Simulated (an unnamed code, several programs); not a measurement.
CaCl2 (fluorite), relaxed with r2SCAN in the unnamed code (plane waves, PAW): space group Fm-3m (No. 225), cubic; conventional cell a = 6.701 Å, 25.07 Å³ an atom. Ca has 8 Cl at 2.90 Å; Cl has 4 Ca at 2.90 Å. The cell was then scaled with its shape and fractional coordinates held. All values are calculated for a non-magnetic cell, which may be hypothetical.

```csv
V (Å³/atom),E (meV/atom)
23.568,13.55
24.320,3.20
25.072,0.00
26.577,10.93
```

Problem. Pass a cubic E = c₀ + c₁u + c₂u² + c₃u³, with u = V − 24.884 Å³, through these points.

Solution. c₀ = 0.19, c₁ = -2.036, c₂ = 5.637, c₃ = -0.4050 (meV and Å³).

Problem. Where is the minimum, and what bulk modulus follows?

Solution. dE/du = 0 at u = +0.184, so V₀ = 25.07 Å³. B = V₀ d²E/dV² = 25.07 × (2c₂ + 6c₃u) = 25.07 × 10.825 = 271 meV/Å³, and 1 meV/Å³ is 0.16022 GPa: 43 GPa. A third-order Birch-Murnaghan fit to all five points gives 25.07 Å³ and 43 GPa.

Problem. Predict the energy and the pressure at the withheld volume, 25.825 Å³.

Solution. With u = +0.941: E ≈ 2.93 meV and P = −dE/dV ≈ -1.20 GPa. The run gives 2.88 meV and, from its stress, -1.19 GPa.

Cost: 5 of the runs behind this (r2SCAN single point; inputs of 3 atoms) took 2 to 2.1 s of wall time each (median 2.1 s), on 2 threads of Arm Neoverse V1. The hosts were shared, so the times are rough. The unnamed code was a development build.
